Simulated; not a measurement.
Here is an unrelaxed guess for Sc₃AlN₄.

```cif
data_structure
_symmetry_space_group_name_H-M 'Cmmm'
_symmetry_Int_Tables_number 65
_cell_length_a 6.8193
_cell_length_b 9.6440
_cell_length_c 3.4097
_cell_angle_alpha 90.000
_cell_angle_beta 90.000
_cell_angle_gamma 90.000
_cell_volume 224.24
loop_
_atom_site_label
_atom_site_type_symbol
_atom_site_symmetry_multiplicity
_atom_site_Wyckoff_symbol
_atom_site_fract_x
_atom_site_fract_y
_atom_site_fract_z
_atom_site_occupancy
Sc1 Sc 4 f 0.25000 0.25000 0.50000 1
Sc2 Sc 2 b 0.50000 0.00000 0.00000 1
Al1 Al 2 a 0.00000 0.00000 0.00000 1
N1 N 4 i 0.50000 0.75000 0.00000 1
N2 N 4 h 0.75000 0.00000 0.50000 1
```

Computed with DFT PBE, scalar-relativistic, plane waves, PAW. Settings: cutoff 420 eV, Γ-centred mesh 4×4×6 on the computed 8-atom cell, Gaussian smearing of 0.10 eV; no spin polarisation.

Energies over the elements count from the elements' standard structures at the same level (N₂ as a molecule), with no fitted energy shifts.

Question: Estimate its pressure, forces and energy as it stands.

Answer: The pressure is -30.8 GPa (the mean over three directions, positive in compression), the largest force is 0.43 eV/Å, and the energy is −1.24 eV/atom against the elements. The shortest distance is 2.41 Å.

Question: Is it a good guess?

Answer: A rough one: relaxing gains about 0.40 eV/atom in 13 ionic steps and ends at −1.636 eV/atom on the finer mesh. The symmetry stays Cmmm (No. 65). The volume per atom shrinks by 23.0 %, from 14.0 to 10.8 Å³. The shortest distance goes from 2.41 Å (Al–N and Sc–N) to 2.15 Å (Al–N). Conventional cell: a = 6.225 Å, b = 8.878 Å, c = 3.123 Å. Sc on a site of symmetry 2/m has 6 N at 2.20–2.22 Å, 8 Sc at 3.11–3.13 Å and 4 Al at 3.13 Å; around Al lie 6 N at 2.15–2.19 Å, 10 Sc at 3.11–3.13 Å and 2 Al at 3.12 Å; N on a site of symmetry m2m is surrounded by 1 Al at 2.19 Å and 5 Sc at 2.20–2.25 Å; 2 more sites not described.

The last run used an 8×8×12 mesh (in the run's order of axes) for its 8-atom cell and Gaussian smearing of 0.02 eV. The relaxation can't lower the symmetry of the start, and the grade says only how near the guess is to its own end. Symmetry constrained the relaxation, so the result can be a saddle point.

Wall times with 8 atoms in the input, where recorded: PBE single point, 8.9 s; PBE cell relaxation (2 runs), 80 s to 1.8 min each. They ran on one thread of Intel Xeon at 2.7 GHz. Launch command: `dft run input.yaml --threads 1 --pin off --max-ram 2560MiB --backend cpu --events-out ev --progress --plain --runs-dir out`. This isn't a like-for-like benchmark. The hosts were shared, and the program was a development build.
